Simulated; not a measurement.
# The perfect armchair graphene nanoribbon (N = 10, H edges), part 3 of 4

Wanted: the relaxed geometry and the bands of the armchair graphene nanoribbon (N = 10, H edges).

DFT PBE, plane waves, PAW; relaxation of a wire's period (the session's first sound run).

So far, band gap (eV): step 3 (the wire at its relaxed period, PBE) 1.12; step 4 (levels at the same atoms, level LDA, cutoff 420 eV, LDA PBE) 1.12; step 5 (another level of theory, level PBEsol, cutoff 420 eV, PBEsol PBE) 1.12; step 6 (another level of theory, level r2SCAN, cutoff 500 eV, r2SCAN PBE) 1.20.

### Step 7. Levels at the same atoms, level HSE06, cutoff 420 eV

This step: DFT HSE06, plane waves, PAW; levels of a perfect wire at the PBE geometry.

The atoms stay at the PBE geometry and the functional changes. HSE06 mixes in a quarter of short-range exact exchange, which removes part of the self-interaction that closes gaps; it is dear, so the mesh is thinner and no path is run. Against the first PBE run of this kind, the mesh along the wire has 7 points against 19.

input.yaml

```yaml
crystal:
  lattice:
    - [19.921, 0.0, 0.0]
    - [0.0, 7.0, 0.0]
    - [0.0, 0.0, 4.2911854973]
  atoms:
    - { symbol: C, position: [0.222885056, 0.5, 0.007065967] }
    - { symbol: C, position: [0.34513068, 0.5, 0.999824727] }
    - { symbol: C, position: [0.469141577, 0.5, 0.999834278] }
    - { symbol: C, position: [0.592746528, 0.5, 0.000926778] }
    - { symbol: C, position: [0.716606389, 0.5, 0.999012213] }
    - { symbol: C, position: [0.222885056, 0.5, 0.326267367] }
    - { symbol: C, position: [0.34513068, 0.5, 0.333508606] }
    - { symbol: C, position: [0.469141577, 0.5, 0.333499056] }
    - { symbol: C, position: [0.592746528, 0.5, 0.332406555] }
    - { symbol: C, position: [0.716606389, 0.5, 0.33432112] }
    - { symbol: H, position: [0.825190713, 0.5, 0.387040118] }
    - { symbol: H, position: [0.174809287, 0.5, 0.446293216] }
    - { symbol: C, position: [0.283393611, 0.5, 0.499012213] }
    - { symbol: C, position: [0.407253472, 0.5, 0.500926778] }
    - { symbol: C, position: [0.530858423, 0.5, 0.499834278] }
    - { symbol: C, position: [0.65486932, 0.5, 0.499824727] }
    - { symbol: C, position: [0.777114944, 0.5, 0.507065967] }
    - { symbol: C, position: [0.283393611, 0.5, 0.83432112] }
    - { symbol: C, position: [0.407253472, 0.5, 0.832406555] }
    - { symbol: C, position: [0.530858423, 0.5, 0.833499056] }
    - { symbol: C, position: [0.65486932, 0.5, 0.833508606] }
    - { symbol: C, position: [0.777114944, 0.5, 0.826267367] }
    - { symbol: H, position: [0.174809287, 0.5, 0.887040118] }
    - { symbol: H, position: [0.825190713, 0.5, 0.946293216] }
kpoints:
  mp_grid: { grid: [1, 1, 7] }
scf:
  occupations: { method: fermi_dirac, width: 0.05 }
hamiltonian:
  xc: hse06
```

On the command line:

```bash
$ dft run input.yaml --threads 8 --pin off --max-ram 16384MiB --backend cpu --events-out ev --progress --plain --runs-dir out
```

Numbers of over 12 decimals in the logs are rounded to 6 here.

What it wrote:

```text
exact exchange: scf.exx.singularity resolves to wigner_seitz, which cuts the screened interaction at the faces of the exchange supercell's Wigner-Seitz cell, so that each pair interacts once, at the shortest of its separations (the periodic images that this leaves out come, for a point-like exchange hole, to about 0.041 eV on a filled level). The cut falls within the interaction's reach, and what an exchange supercel [...]
[...]
Crystal: 24 atoms, lattice volume = 598.393 Å³
[...]
Fermi energy:    -0.576390 eV
[...]
--- Band table (eV) ---
  k-point 0: bands = [... 38 lower, -3.0495, -2.5658, -1.4951, -1.2946, 0.1442]
  k-point 1: bands = [... 38 lower, -3.3718, -3.0831, -2.4906, -1.9770, 0.7272]
  k-point 2: bands = [... 38 lower, -4.3703, -3.9508, -3.1830, -3.0866, 1.5836]
  k-point 3: bands = [... 38 lower, -5.0315, -4.2387, -3.8817, -3.4913, 1.6508]
  guard bands above this table: 23 of the run's 66 bands. The solve was not asked for them (output.publish_guard_bands: true or output.eigenvalues: true publishes all)
[key lines of the parts left out:]
Free energy (F): -5082.134234 eV
```

Wall time 23 s (8 threads of Arm Neoverse V2, shared host); peak memory 6 GiB.

The gap is 1.44 eV, against 1.12 eV under PBE at the relaxed period.

### Step 8. The series together

Times are for 8 threads of Arm Neoverse V2, shared host. Results by setting:

```tsv
no.	level	band gap (eV)	time	memory (GiB)
1	LDA	1.121	12 s	2.2
2	PBEsol	1.124	13 s	2.2
3	r2SCAN	1.196	24 s	3.5
4	HSE06	1.439	23 s	6.0
```

### Step 9. Strain along the wire, period over the relaxed period 1.03, k-mesh 1×1×14

This step: DFT PBE, plane waves, PAW; relaxation at a fixed period.

The period is set to 1.03 times the relaxed one and the atoms relax within it: strain changes bond lengths and angles, which shifts the bands against each other. Against the first PBE run of this kind, the mesh along the wire has 14 points against 19.

The cell differs from the one that the last finished run ended in (c 4.291 → 4.420 Å).

input.yaml: that of step 7 with these lines changed.

```diff
@@ -4,3 +4,3 @@
     - [0.0, 7.0, 0.0]
-    - [0.0, 0.0, 4.2911854973]
+    - [0.0, 0.0, 4.4199210622]
   atoms:
@@ -31,3 +31,4 @@
 kpoints:
-  mp_grid: { grid: [1, 1, 7] }
+  mp_grid: { grid: [1, 1, 14] }
+  band_path: { path: ["Γ", Z], npoints: 50 }
 scf:
@@ -35,2 +36,7 @@
 hamiltonian:
-  xc: hse06
+  xc: pbe
+relax:
+  max_steps: 40
+  f_tol: 0.02
+output:
+  stress: true
```

What it wrote:

```text
Warning: output.stress: scf.convergence.dr2_threshold = 1e-7 eV (the SCF's general default) is looser than the 2.4e-9 eV advised for a printed stress (1e-10 eV for each atom of the cell: 24). What an SCF threshold leaves in a stress goes as its square root, and in the free energy as the threshold itself, and one threshold admits the most on a small cell: [figures from the program's tests cut] Every solve of this run  [...]
[...]
Crystal: 24 atoms, lattice volume = 616.345 Å³
Basis set: ecut = 420 eV, 12051 PW (Γ), exchange–correlation on 270×96×60 points (8 copies of the dense FFT grid, shifted against one another)
Bands: 66, of which v1, the nominal top of the filled ones, is band 42 counted from 1 (41 counted from 0)
Symmetry: 8 space group operations
[...]
k-points: 8 of 14
[...]
SCF iter   1: F=—  HF=-5081.578691 eV  |F-HF|=—  |Δ(HF+E_count)|=         —  Δρ=2.57e-3  dr2=1.36e-1  ethr=1.77e-3  ⟨swp⟩=10.4  Hψ=3221  notcnv=0  defer=83
[...]
SCF iter   6: F=-5081.549953 eV  HF=-5081.549951 eV  |F-HF|=2.10e-6  |Δ(HF+E_count)|=   4.19e-5  Δρ=3.55e-5  dr2=6.72e-6  ethr=1.19e-8  ⟨swp⟩=5.0  Hψ=1612  notcnv=0
SCF 1 converged in 6 iterations: F = -5081.549953 eV  dr2 = 6.72e-6
[...]
relax step   1: F+E_penalty+E_count = -5081.54995328 eV  Δ(F+E_penalty+E_count) = +0.000e0 eV  max|allowed force component| = 8.405e-1 eV/Å  Δτ_max = 0.0000 Å  (6 SCF iters, dr2 threshold 1.00e-5 eV, accepted)
[...]
SCF iter   5: F=-5081.604715 eV  HF=-5081.604724 eV  |F-HF|=9.33e-6  |Δ(HF+E_count)|=   5.40e-5  Δρ=8.41e-5  dr2=2.91e-5  ethr=5.26e-8  ⟨swp⟩=3.6  Hψ=1864  notcnv=0
SCF 2 converged in 5 iterations: F = -5081.604715 eV  dr2 = 2.91e-5
[...]
relax step   2: F+E_penalty+E_count = -5081.60471453 eV  Δ(F+E_penalty+E_count) = -5.476e-2 eV  max|allowed force component| = 2.691e-1 eV/Å  Δτ_max = 0.0352 Å  (5 SCF iters, dr2 threshold 4.41e-5 eV, accepted)
SCF iter   1: F=—  HF=-5081.611249 eV  |F-HF|=—  |Δ(HF+E_count)|=         —  Δρ=1.22e-3  dr2=5.38e-3  ethr=6.13e-5  ⟨swp⟩=3.1  Hψ=1104  notcnv=0  defer=130
[...]
SCF iter   5: F=-5081.610268 eV  HF=-5081.610269 eV  |F-HF|=8.85e-7  |Δ(HF+E_count)|=   1.49e-6  Δρ=2.35e-5  dr2=2.92e-6  ethr=5.39e-9  ⟨swp⟩=3.1  Hψ=1816  notcnv=0
SCF 3 converged in 5 iterations: F = -5081.610268 eV  dr2 = 2.92e-6
[...]
relax step   3: F+E_penalty+E_count = -5081.61026844 eV  Δ(F+E_penalty+E_count) = -5.554e-3 eV  max|allowed force component| = 5.067e-2 eV/Å  Δτ_max = 0.0135 Å  (5 SCF iters, dr2 threshold 4.53e-6 eV, accepted)
[...]
relax step   4: F+E_penalty+E_count = -5081.61033616 eV  Δ(F+E_penalty+E_count) = -6.772e-5 eV  max|allowed force component| = 2.434e-2 eV/Å  Δτ_max = 0.0027 Å  (6 SCF iters, accepted)
SCF iter   1: F=—  HF=-5081.610126 eV  |F-HF|=—  |Δ(HF+E_count)|=         —  Δρ=8.91e-5  dr2=2.64e-5  ethr=4.90e-7  ⟨swp⟩=2.0  Hψ=944  notcnv=0  defer=126
[...]
SCF iter   4: F=-5081.610376 eV  HF=-5081.610376 eV  |F-HF|=4.84e-8  |Δ(HF+E_count)|=   6.00e-9  Δρ=2.69e-6  dr2=7.08e-8  ethr=1.19e-10  ⟨swp⟩=5.0  Hψ=1743  notcnv=0
SCF 5 converged in 4 iterations: F = -5081.610376 eV  dr2 = 7.08e-8
relax step   5: F+E_penalty+E_count = -5081.61037634 eV  Δ(F+E_penalty+E_count) = -4.018e-5 eV  max|allowed force component| = 3.000e-3 eV/Å  Δτ_max = 0.0014 Å  (4 SCF iters, accepted)
[...]
the search or the solves at the SCF's close may have found levels that the self-consistency loop had missed (the run counts none). By its estimate they hold under 1e-12 electrons; where the run keeps them, the occupations were computed again with them
the band table was solved once a step of the walk had ended and its energy, with any forces and stress, was formed, with the checks that follow a solve (4067 applications of the Hamiltonian). They found nothing against the state; the energy, forces and stress were not computed again (output.eigenvalues in the input reference)
[...]
SCF converged after 4 iterations
Free energy (F): -5081.610376 eV
[...]
Internal energy: -5081.610327 eV  (E = F + TS)
E sigma→0 (E₀):  -5081.610352 eV
Entropy (-TS):   -0.000050 eV (-0.002 meV/atom)
Fermi energy:    -0.718787 eV
[...]
--- Forces (eV/Å), atoms counted from 1 ---
  atom   1  C     -0.00299973    -0.00000000     0.00107663
  atom   2  C      0.00015486     0.00000000    -0.00042649
  atom   3  C      0.00029615    -0.00000000    -0.00014468
  atom   4  C     -0.00001566    -0.00000000     0.00014367
  atom   5  C     -0.00080673     0.00000000     0.00090853
  atom   6  C     -0.00299973     0.00000000    -0.00107663
  atom   7  C      0.00015486     0.00000000     0.00042649
  atom   8  C      0.00029615     0.00000000     0.00014468
  atom   9  C     -0.00001566     0.00000000    -0.00014367
  atom  10  C     -0.00080673     0.00000000    -0.00090853
  atom  11  H     -0.00196580     0.00000000     0.00099672
  atom  12  H      0.00196580    -0.00000000    -0.00099672
  atom  13  C      0.00080673    -0.00000000     0.00090853
  atom  14  C      0.00001566    -0.00000000     0.00014367
  atom  15  C     -0.00029615    -0.00000000    -0.00014468
  atom  16  C     -0.00015486    -0.00000000    -0.00042649
  atom  17  C      0.00299973    -0.00000000     0.00107663
  atom  18  C      0.00080673     0.00000000    -0.00090853
  atom  19  C      0.00001566     0.00000000    -0.00014367
  atom  20  C     -0.00029615     0.00000000     0.00014468
  atom  21  C     -0.00015486     0.00000000     0.00042649
  atom  22  C      0.00299973     0.00000000    -0.00107663
  atom  23  H      0.00196580     0.00000000     0.00099672
  atom  24  H     -0.00196580    -0.00000000    -0.00099672
  max |Σ_I F_I| component: 1.30e-18 eV/Å
--- Stress (GPa, compression-positive) ---
       -0.000473      -0.000000       0.000000
       -0.000000       0.124589       0.000000
        0.000000       0.000000      -7.788854
  P = ⅓ Tr σ = -2.5549 GPa (-25.549 kbar)
--- Band table (eV; the first three rows and the last of 8) ---
  k-point 0: bands = [... 38 lower, -2.5373, -2.5114, -1.6162, -1.1128, -0.3244, 0.0492, 0.6604, 0.8766, ... 20 higher]
  k-point 1: bands = [... 38 lower, -2.6914, -2.5439, -1.8550, -1.3409, -0.1099, 0.2986, 0.8702, 1.0824, ... 20 higher]
  k-point 2: bands = [... 38 lower, -3.1259, -2.5791, -2.3407, -1.7655, 0.2773, 0.8245, 1.1337, 1.3941, ... 20 higher]
  k-point 7: bands = [... 38 lower, -3.9921, -3.9921, -3.0996, -3.0996, 1.2783, 1.2783, 2.4502, 2.4502, ... 20 higher]
--- Relaxed structure (5 steps of the walk, 5 accepted, 0 SCFs on fresh bases) ---
  F+E_penalty+E_count = -5081.61037634 eV   max|allowed force component| = 3.000e-3 eV/Å
  atoms:
    - { symbol: C, position: [0.224570, 0.500000, 0.0099229] }
    - { symbol: C, position: [0.345845, 0.500000, 1.000382] }
    - { symbol: C, position: [0.469258, 0.500000, 1.000383] }
    - { symbol: C, position: [0.592315, 0.500000, 0.00155754] }
    - { symbol: C, position: [0.715698, 0.500000, 0.999703] }
    - { symbol: C, position: [0.224570, 0.500000, 0.323410] }
    - { symbol: C, position: [0.345845, 0.500000, 0.332952] }
    - { symbol: C, position: [0.469258, 0.500000, 0.332950] }
    - { symbol: C, position: [0.592315, 0.500000, 0.331776] }
    - { symbol: C, position: [0.715698, 0.500000, 0.333630] }
    - { symbol: H, position: [0.824018, 0.500000, 0.396672] }
    - { symbol: H, position: [0.175982, 0.500000, 0.436661] }
    - { symbol: C, position: [0.284302, 0.500000, 0.499703] }
    - { symbol: C, position: [0.407685, 0.500000, 0.501558] }
    - { symbol: C, position: [0.530742, 0.500000, 0.500383] }
    - { symbol: C, position: [0.654155, 0.500000, 0.500382] }
    - { symbol: C, position: [0.775430, 0.500000, 0.509923] }
    - { symbol: C, position: [0.284302, 0.500000, 0.833630] }
    - { symbol: C, position: [0.407685, 0.500000, 0.831776] }
    - { symbol: C, position: [0.530742, 0.500000, 0.832950] }
    - { symbol: C, position: [0.654155, 0.500000, 0.832952] }
    - { symbol: C, position: [0.775430, 0.500000, 0.823410] }
    - { symbol: H, position: [0.175982, 0.500000, 0.896672] }
    - { symbol: H, position: [0.824018, 0.500000, 0.936661] }
```

Elapsed: 19 s, on 8 threads; peak memory 2.3 GiB.

Relaxation path:

```tsv
step	energy less that of the first step (eV)	largest force component (eV/Å)
1	0.0000	0.8405
2	-0.0548	0.2691
3	-0.0603	0.0507
4	-0.0604	0.0243
5	-0.0604	0.0030
```

The run keeps the 8 symmetry operations that it works with, so distortions that break them were not tested.

The atoms that moved most (Å):

```tsv
atom	dx	dy	dz	length
H12	0.023	0.000	-0.043	0.049
H24	-0.023	0.000	-0.043	0.049
H11	-0.023	0.000	0.043	0.049
H23	0.023	0.000	0.043	0.049
C6	0.034	0.000	-0.013	0.036
C22	-0.034	0.000	-0.013	0.036
C1	0.034	0.000	0.013	0.036
C17	-0.034	0.000	0.013	0.036
```

Final coordinates:

```xyz
24
Lattice="19.9210 0.0000 0.0000 0.0000 7.0000 0.0000 0.0000 0.0000 4.4199" Properties=species:S:1:pos:R:3
C     4.4737    3.5000    0.0439
C     6.8896    3.5000    4.4216
C     9.3481    3.5000    4.4216
C    11.7995    3.5000    0.0069
C    14.2574    3.5000    4.4186
C     4.4737    3.5000    1.4294
C     6.8896    3.5000    1.4716
C     9.3481    3.5000    1.4716
C    11.7995    3.5000    1.4664
C    14.2574    3.5000    1.4746
H    16.4153    3.5000    1.7533
H     3.5057    3.5000    1.9300
C     5.6636    3.5000    2.2086
C     8.1215    3.5000    2.2168
C    10.5729    3.5000    2.2117
C    13.0314    3.5000    2.2116
C    15.4473    3.5000    2.2538
C     5.6636    3.5000    3.6846
C     8.1215    3.5000    3.6764
C    10.5729    3.5000    3.6816
C    13.0314    3.5000    3.6816
C    15.4473    3.5000    3.6394
H     3.5057    3.5000    3.9632
H    16.4153    3.5000    4.1400
```

This step gave:

```yaml
band_gap: 0.7883 eV
```

Electronic bands along the path, in eV, zero at the Fermi level:

```tsv
point	band 39	band 40	band 41	band 42	band 43	band 44	band 45	band 46
Γ	-1.82	-1.79	-0.90	-0.39	0.39	0.77	1.38	1.60
halfway	-3.01	-2.50	-1.90	-1.74	1.62	1.73	2.48	3.02
Z	-3.27	-3.27	-2.38	-2.38	2.00	2.00	3.17	3.17
```

The gap is 0.788 eV, against 1.12 eV under PBE at the relaxed period.

### Step 10. Strain along the wire, period over the relaxed period 0.94, k-mesh 1×1×15

The period is set to 0.94 times the relaxed one and the atoms relax within it: strain changes bond lengths and angles, which shifts the bands against each other. Against the first PBE run of this kind, the mesh along the wire has 15 points against 19.

The cell differs from the one that the last finished run ended in (c 4.420 → 4.034 Å).

input.yaml: that of step 9 with these lines changed.

```diff
@@ -4,3 +4,3 @@
     - [0.0, 7.0, 0.0]
-    - [0.0, 0.0, 4.4199210622]
+    - [0.0, 0.0, 4.0337143674]
   atoms:
@@ -31,3 +31,3 @@
 kpoints:
-  mp_grid: { grid: [1, 1, 14] }
+  mp_grid: { grid: [1, 1, 15] }
   band_path: { path: ["Γ", Z], npoints: 50 }
```

What it wrote:

```text
[...]
Crystal: 24 atoms, lattice volume = 562.489 Å³
Basis set: ecut = 420 eV, 11041 PW (Γ), exchange–correlation on 270×96×54 points (8 copies of the dense FFT grid, shifted against one another)
Bands: 66, of which v1, the nominal top of the filled ones, is band 42 counted from 1 (41 counted from 0)
Symmetry: 8 space group operations
[...]
- { symbol: H, position: [0.171428, 0.500000, 0.462852] }
[...]
- { symbol: C, position: [0.406082, 0.500000, 0.835321] }
    - { symbol: C, position: [0.531220, 0.500000, 0.836150] }
    - { symbol: C, position: [0.656792, 0.500000, 0.836301] }
    - { symbol: C, position: [0.781234, 0.500000, 0.832289] }
    - { symbol: H, position: [0.171428, 0.500000, 0.870482] }
    - { symbol: H, position: [0.828572, 0.500000, 0.962852] }
[key lines of the parts left out:]
SCF converged after 5 iterations
Free energy (F): -5079.969543 eV
Fermi energy:    -0.100517 eV
P = ⅓ Tr σ = 6.5461 GPa (65.461 kbar)
```

Run time: 18 s. Hardware: 8 threads; peak memory 2.2 GiB; 2.2 min of CPU time.

The steps of the relaxation:

```tsv
step	energy less that of the first step (eV)	largest force component (eV/Å)
1	0.0000	3.0112
2	-0.3565	0.7860
3	-0.4069	0.1330
4	-0.4075	0.0656
5	-0.4078	0.0091
```

The run keeps the 8 symmetry operations that it works with, so distortions that break them were not tested.

The atoms that moved most (Å):

```tsv
atom	dx	dy	dz	length
H11	0.067	0.000	-0.067	0.095
H23	-0.067	0.000	-0.067	0.095
H24	0.067	0.000	0.067	0.095
H12	-0.067	0.000	0.067	0.095
C17	0.082	0.000	-0.024	0.086
C1	-0.082	0.000	-0.024	0.086
C6	-0.082	0.000	0.024	0.086
C22	0.082	0.000	0.024	0.086
```

Numbers from this step:

```yaml
band_gap: 0.8306 eV
```

Electronic bands along the path, in eV, zero at the Fermi level:

```tsv
point	band 39	band 40	band 41	band 42	band 43	band 44	band 45	band 46
Γ	-1.83	-1.29	-0.99	-0.42	0.42	0.85	1.32	1.73
halfway	-3.25	-2.62	-2.51	-2.07	1.53	1.79	2.46	2.87
Z	-3.77	-3.77	-2.96	-2.96	1.79	1.79	2.99	2.99
```

The gap is 0.831 eV, against 1.12 eV under PBE at the relaxed period.

[end of part 3 of 4]

[Logs are printed without paths, hosts, clocks, repeated set-up lines and the standing remarks that a program may print on its own settings, such as how far it seeks lower states.]

[Hosts, paths, dates, database ids (printed as entryN), source tags and the programs' standing remarks are cut or masked in the printed files.]
